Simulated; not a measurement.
# ZrAs (P6mm): a series of runs

The runs below take ZrAs through phonons, elastic constants, with PBEsol.

Program: an electronic-structure code. These are calculated values, not measurements. Logs are shortened: lines on timing, memory, paths and dates and some standing lists are left out, and cuts for length are marked.

## Step 1: Starting point

The structure is hexagonal, space group P6mm (No. 183). Conventional cell: a = 2.949 Å, b = 2.949 Å, c = 5.810 Å, α = 90.00°, β = 90.00°, γ = 120.00°. Around Zr (site symmetry 6mm) lie 1 As at 2.34 Å. As (site symmetry 6mm) is surrounded by 1 Zr at 2.34 Å.

The cell was built by a generator and needn't be a form met in nature.

## Step 2: Phonons, PBEsol

File input.yaml:

```yaml
crystal:
  lattice:
    - [2.9485508, 0.0, 0.0]
    - [-1.4742754, 2.5535199, 0.0]
    - [0.0, 0.0, 5.81008227]
  atoms:
    - { symbol: Zr, position: [0.0, 0.0, 0.38862889] }
    - { symbol: As, position: [0.0, 0.0, 0.98608461] }
hamiltonian:
  xc: pbesol
  pseudopotentials: { kind: paw }
kpoints:
  mp_grid: { grid: [7, 7, 4] }
scf:
  occupations: { method: fermi_dirac, width: 0.05 }
phonons:
  method: dfpt
```

Potentials or basis: built-in PAW.

On the command line:

```console
> dft run input.yaml --threads 2 --pin off --max-ram 5632MiB --backend cpu --events-out ev --progress --plain --runs-dir out
```

The log of the run:

```text
Warning: RAYON_NUM_THREADS=2 ignored (pool sized by the plan → 2); use --threads N
zone centre: on kpoints.mp_grid the ground state, and the responses unless they are solved on pairs of k-points, stand on 48 of the mesh's 196 k-points, reduced under 4 symmetry operations, with k and −k counted as one. Each operation leaves every solved displacement unchanged or reverses it
Engine: dft, aarch64-unknown-linux-gnu
Pseudopotentials: kind: paw
Pseudopotential: Zr, paw, valence charge 12, recommended cutoff 420 eV (normal), Zr.paw
Pseudopotential: As, paw, valence charge 15, recommended cutoff 420 eV (normal), As.paw
Functional definition: PBEsol
  exchange = pbesol_x
  correlation = pbesol_c
Crystal: 2 atoms, lattice volume = 43.745 Å³
Basis set: ecut = 420 eV, 835 PW (Γ), exchange–correlation on 40×40×80 points (8 copies of the dense FFT grid, shifted against one another)
Bands: 18, of which v1, the nominal top of the filled ones, is band 14 counted from 1 (13 counted from 0)
Symmetry: 12 space group operations
k-points: 48 of 196 (irreducible under 4 space group operations, time reversal used)
Non-local potential: Zr, projectors of the file, l = 0: 3, l = 1: 2, l = 2: 2, l = 3: 2
Non-local potential: As, projectors of the file, l = 0: 2, l = 1: 2, l = 2: 3, l = 3: 1
PAW form: soft (Blöchl's): semilocal exchange-correlation on the pseudo side does not see the compensation charge
PAW frozen core: Zr, regenerated for the run's functional, and the local potential with it (the file was generated under x = pbe(κ = 0.804, μ = 0.2195149727645171), c = pbe(β = 0.06672455060314922))
PAW frozen core: As, regenerated for the run's functional, and the local potential with it (the file was generated under x = pbe(κ = 0.804, μ = 0.2195149727645171), c = pbe(β = 0.06672455060314922))
PAW one-centre angular grid: Zr, 590 points (default); XC on 64 Gauss nodes
PAW one-centre angular grid: As, 590 points (default); XC on 64 Gauss nodes
Initial density: superposition of atomic densities (neutral atoms: chi_scale 0, normalization atom), corrected by the library's trained network
Initial wavefunctions: pseudopotential atomic-orbital guess
Functional: x = pbesol(κ = 0.804, μ = 0.12345679012345678), c = pbesol(β = 0.046)
SCF iter   1: F=—  HF=-8940.142091 eV  |F-HF|=—  |Δ(HF+E_count)|=         —  Δρ=5.54e-3  dr2=3.72e-2  ethr=1.77e-3  ⟨swp⟩=5.4  Hψ=3844  notcnv=0
preconditioner: auto → Kerker (q_TF=auto, 2.517 Å⁻¹)  [metal: Δε(μ)=0.089 eV  Ē_g=6.709 eV  σ=0.050 eV  W_gap=0.39  n_scr=10 (ndim 8)  ℏωp=16.8 eV  f_vac=0.000  D(μ)=2.63/eV (n_scr^D=36)]
SCF iter   2: F=—  HF=-8940.139259 eV  |F-HF|=—  |Δ(HF+E_count)|=   2.83e-3  Δρ=2.52e-3  dr2=4.05e-3  ethr=1.38e-4  ⟨swp⟩=1.4  Hψ=1267  notcnv=0  defer=2
SCF iter   3: F=—  HF=-8940.139257 eV  |F-HF|=—  |Δ(HF+E_count)|=   2.12e-6  Δρ=8.45e-4  dr2=3.38e-4  ethr=1.50e-5  ⟨swp⟩=2.4  Hψ=1355  notcnv=0  defer=2
SCF iter   4: F=—  HF=-8940.139280 eV  |F-HF|=—  |Δ(HF+E_count)|=   2.28e-5  Δρ=3.93e-4  dr2=6.13e-5  ethr=1.25e-6  ⟨swp⟩=2.0  Hψ=1254  notcnv=0  defer=2
SCF iter   5: F=—  HF=-8940.139299 eV  |F-HF|=—  |Δ(HF+E_count)|=   1.94e-5  Δρ=1.02e-4  dr2=6.10e-6  ethr=2.27e-7  ⟨swp⟩=2.4  Hψ=1248  notcnv=0  defer=2
SCF iter   6: F=—  HF=-8940.139300 eV  |F-HF|=—  |Δ(HF+E_count)|=   2.74e-7  Δρ=1.82e-5  dr2=2.85e-7  ethr=2.26e-8  ⟨swp⟩=2.1  Hψ=1381  notcnv=0  defer=2
SCF iter   7: F=—  HF=-8940.139300 eV  |F-HF|=—  |Δ(HF+E_count)|=   9.28e-8  Δρ=4.55e-6  dr2=2.51e-8  ethr=1.05e-9  ⟨swp⟩=2.0  Hψ=1452  notcnv=0  defer=2
SCF iter   8: F=—  HF=-8940.139300 eV  |F-HF|=—  |Δ(HF+E_count)|=   5.48e-9  Δρ=1.45e-6  dr2=3.05e-9  ethr=9.31e-11  ⟨swp⟩=2.0  Hψ=1389  notcnv=0  defer=2
SCF iter   9: F=—  HF=-8940.139300 eV  |F-HF|=—  |Δ(HF+E_count)|=  4.93e-10  Δρ=3.80e-7  dr2=1.34e-10  ethr=1.13e-11  ⟨swp⟩=2.0  Hψ=1008  notcnv=0  defer=2
SCF iter  10: F=—  HF=-8940.139300 eV  |F-HF|=—  |Δ(HF+E_count)|=  2.73e-11  Δρ=1.08e-7  dr2=1.08e-11  ethr=1.00e-12  ⟨swp⟩=1.6  Hψ=919  notcnv=0  defer=2
SCF iter  11: F=-8940.139300 eV  HF=-8940.139300 eV  |F-HF|=1.82e-12  |Δ(HF+E_count)|=  1.82e-12  Δρ=2.17e-8  dr2=2.67e-13  ethr=1.00e-12  ⟨swp⟩=5.1  Hψ=3180  notcnv=0
SCF 1 converged in 11 iterations: F = -8940.139300 eV  dr2 = 2.67e-13
DFPT response loops at Γ: preconditioner auto → Kerker (q_TF=auto, 2.517 Å⁻¹) (partly filled bands, converged f_vac=0.000); β = 1.00, the filter's whole step (`scf.mixing.beta` (0.50) is not read by the response loops under this deck's `scf.mixing.preconditioner`; to damp them name `kerker` or `kerker_dos`, under which they read `scf.mixing.beta`, and type it under 1.00, their step now; both keys bind the ground state too); Broyden in place of MSR1
SCF converged after 11 iterations
Free energy (F): -8940.139300 eV
Harris-Foulkes:  -8940.139300 eV  (|F-HF|=1.82e-12)
Internal energy: -8940.117117 eV  (E = F + TS)
E sigma→0 (E₀):  -8940.128208 eV
Entropy (-TS):   -0.022182 eV (-11.091 meV/atom)
Fermi energy:    12.351492 eV
--- Per-component energies (eV) ---
  E_band       = -315.161078
  E_kinetic    = 441.719848
  E_local      = -2559.533386  (includes V_loc(G=0)·N_el)
  E_nonlocal   = -584.685424
  E_hartree    = 1254.387311
  E_xc         = -240.664507
  E_vxc        = -271.561414  (∫ρ·V_xc dr)
  E_paw        = -4692.952022  (= ΣΔE_a)
  E_vpaw       = 150.124646  (= ΣTr[D̂ρ^β])
  E_aug_tail   = 0.000031  (compensation charges beyond the density's cutoff)
  E_ewald      = -2559.521118
  E_core_change = 1.132149  (= ΣΔE_core)
  E_smearing   = -0.022182  (= −TS)
  E_closure    = -0.000000  (closes the sum)
  Σ components = -8940.139300   (vs F -8940.139300, Δ=0.00e0)
--- Band table (eV; the first three rows and the last of 48) ---
  k-point 0: bands = ["-36.0779", "-23.4003", "-23.4003", "-23.2542", "-23.2422", "-23.2422", "-14.4398", "-13.3312", "-13.3312", "-0.8820", "8.5033", "8.9111", "12.8136", "13.7470", "13.7470", "15.9773", "15.9773", "18.8474"]
  k-point 1: bands = ["-36.0779", "-23.4003", "-23.4003", "-23.2546", "-23.2422", "-23.2422", "-14.4409", "-13.3312", "-13.3312", "-0.8002", "7.5263", "9.3326", "13.7486", "13.7486", "13.8494", "15.8859", "15.8859", "19.0521"]
  k-point 2: bands = ["-36.0779", "-23.4003", "-23.4003", "-23.2551", "-23.2422", "-23.2422", "-14.4420", "-13.3311", "-13.3311", "-0.7143", "6.9532", "9.4381", "13.7502", "13.7502", "14.9698", "15.8031", "15.8031", "19.2547"]
  k-point 47: bands = ["-35.8597", "-23.3991", "-23.3705", "-23.2566", "-23.2475", "-23.2346", "-14.5731", "-14.1992", "-13.7833", "1.9879", "8.6439", "9.7044", "10.9235", "12.2885", "12.9039", "13.6091", "16.2488", "18.0592"]
--- Phonons (Γ-DFPT): 4 representative perturbations + reference, on 48 of 196 k-points (Σ response iterations 12) ---
  k mesh reduced under 4 symmetry operations, with k and −k counted as one. Each operation leaves every solved displacement unchanged or reverses it
  ASR residual: 9.657e-4 → 0.000e0 eV/Å²; symmetrization residual: 2.339e-6 eV/Å²
  ASR residual per site (eV/Å²): 9.66e-4 8.90e-5
  Γ frequencies (cm⁻¹): -144.94 -144.94 0.00 0.00 0.00 353.00
  non-analytic LO–TO correction: not included (Born effective charges unavailable; polar crystals: no LO–TO splitting at Γ)
```

Wall time 7.7 s (2 threads of Arm Neoverse V2, shared host); peak memory 0.46 GiB.

Results:

```
Free energy                   : -8940.1393 eV
Band gap on the k mesh        : none (metal or under the smearing width)
Highest phonon frequency at Γ : 353 cm⁻¹
Most unstable mode            : 145i cm⁻¹
```

Phonon frequencies in cm⁻¹ (negative: imaginary):
```tsv
q point	frequencies
(0.000, 0.000, 0.000)	-145 -145 0 0 0 353
```

Caveat: some modes are imaginary; this functional lacks dispersion, which binds the layers, so the pressure and a relaxed spacing across them are unreliable; the PAW data sets come from PBE, with cores solved anew for the run's functional, which leaves a small shift of forces and pressure.

## Step 3: Elastic constants, PBEsol

Edit input.yaml of step 2 so:

```diff
@@ -15,3 +15,7 @@
   occupations: { method: fermi_dirac, width: 0.05 }
-phonons:
-  method: dfpt
+output:
+  forces: true
+  stress: true
+elastic:
+  mode: relaxed_ion
+  stencil: two_point
```

Potentials or basis: built-in PAW.

On the command line:

```console
> dft run input.yaml --threads 2 --pin off --max-ram 5632MiB --backend cpu --events-out ev --progress --plain --runs-dir out
```

It took 23 s on 2 threads of Arm Neoverse V2, shared host; peak memory 0.38 GiB.

The run converged. Its results:

* Free energy: -8941.0091 eV
* Pressure: -3.4 GPa
* Band gap on the k mesh: none (metal or under the smearing width)
* Voigt bulk modulus: 69 GPa

Stress tensor (GPa, compression positive):
```
  2.14   0.00   0.00
  0.00   2.14   0.00
  0.00   0.00 -14.54
```

Levels at points of the mesh, in eV from the Fermi level:
```tsv
k point	band 9	band 10	band 11	band 12	band 13	band 14	band 15	band 16	band 17	band 18
(0.00, 0.00, 0.00)	-25.84	-13.46	-4.26	-3.68	0.82	1.36	1.36	4.44	4.44	5.51
(0.00, 0.00, -0.50)	-25.84	-13.27	-5.90	-2.88	1.37	1.37	3.07	3.98	3.98	6.22
```

Elastic tensor in Voigt notation (GPa, in the Cartesian axes of the cell as first typed):
```
 40 120  61   0   0   0
120  40  61   0   0   0
 44  44  88   0   0   0
  0   0   0 -63   0   0
  0   0   0   0 -63   0
  0   0   0   0   0 -40
```

Caveat: the cell is more than 3 GPa from zero pressure, which shifts response properties; the elastic tensor has a negative eigenvalue, so either the cell is unstable as it stands or the mesh is too thin; this functional lacks dispersion, which binds the layers, so the pressure and a relaxed spacing across them are unreliable; the PAW data sets come from PBE, with cores solved anew for the run's functional, which leaves a small shift of forces and pressure.
